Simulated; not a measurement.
Level of theory: DFT PBE, scalar-relativistic, plane waves, PAW. All cells share a 420 eV cutoff and Γ-centred k meshes spaced about 0.3 Å⁻¹ or finer (0.25 for metals, 2π included). Collinear spin where magnetic atoms keep a moment.

Relaxed structures of Li2NiCl4, with energies over the first row. Coordination counts Cl atoms around Li and Ni (those within 1.25 times the shortest such distance or 1.15 times the sum of covalent radii, 1.27 where that leaves under three; a slash parts the counts of unlike sites).

| # | form | sites | V (Å³/atom) | coordination | ΔE (meV/atom) | moments |
| --- | --- | --- | --- | --- | --- | --- |
| 1 | Cmmm | Li 4f; Ni 2a; Cl 4h, 4i | 19.1 | Li 6, Ni 6 | 0 | ferromagnetic moments up to 1.5 μB |
| 2 | spinel type, Fd-3m | Li 16d; Ni 8a; Cl 32e | 19.7 | Li 6, Ni 4 | 110 | ferromagnetic moments up to 1.5 μB |

A further structure, relaxed alike (ferromagnetic moments up to 1.4 μB):

```
Li Ni Cl
1.0
     3.83264    0.00000    0.00000
    -1.91632    3.31916    0.00000
     0.00000    0.00000   12.50447
Li Ni Cl
2 1 4
Direct
  0.66667 0.33333 0.29868
  0.33333 0.66667 0.03939
  0.00000 0.00000 0.69587
  0.33333 0.66667 0.64241
  0.00000 0.00000 0.86743
  0.66667 0.33333 0.09981
  0.33333 0.66667 0.35641
```

Question: Where does it fall in the ranking, and at what energy?

Answer: It is the highest, 153 meV/atom above row 1, with space group P3m1 (No. 156) and 22.7 Å³/atom. Counting Cl atoms around Li and Ni, this cell has Li 3/4, Ni 4 and row 1 has Li 6, Ni 6. Around Li on its first site lie 3 Cl at 2.33 Å and 1 Cl at 2.49 Å; around Li on its second site lie 3 Cl at 2.34 Å; around Ni lie 1 Cl at 2.15 Å and 3 Cl at 2.31 Å; around Cl on its first site lie 3 Ni at 2.31 Å; 3 more sites not described.

No dispersion correction is applied, so the spacing and binding between layers, chains or molecules are poorly described (P3m1), and this can change margins and order among such cells. In such compounds of Ni a zero gap at this level may well be an artefact, since no Hubbard U is applied. Another magnetic order may lie lower. With atoms moved at random, row 1 came back. Row 2 and the further cell had no clear such test and can be saddle points.

Wall times, where recorded: PBE cell relaxation (3 runs, 7 to 14 atoms), 1.7 to 2.1 min each on one thread; PBE phonon run, 11 min on 3 threads. They ran on Intel Xeon 6975P-C (Granite Rapids). Launch command of the longest: `dft run input.yaml --threads 3 --pin off --max-ram 7680MiB --backend cpu --events-out ev --progress --plain --runs-dir out`. The times give a sense of scale, and aren't a controlled comparison. The hosts were shared, and the program was a development build.
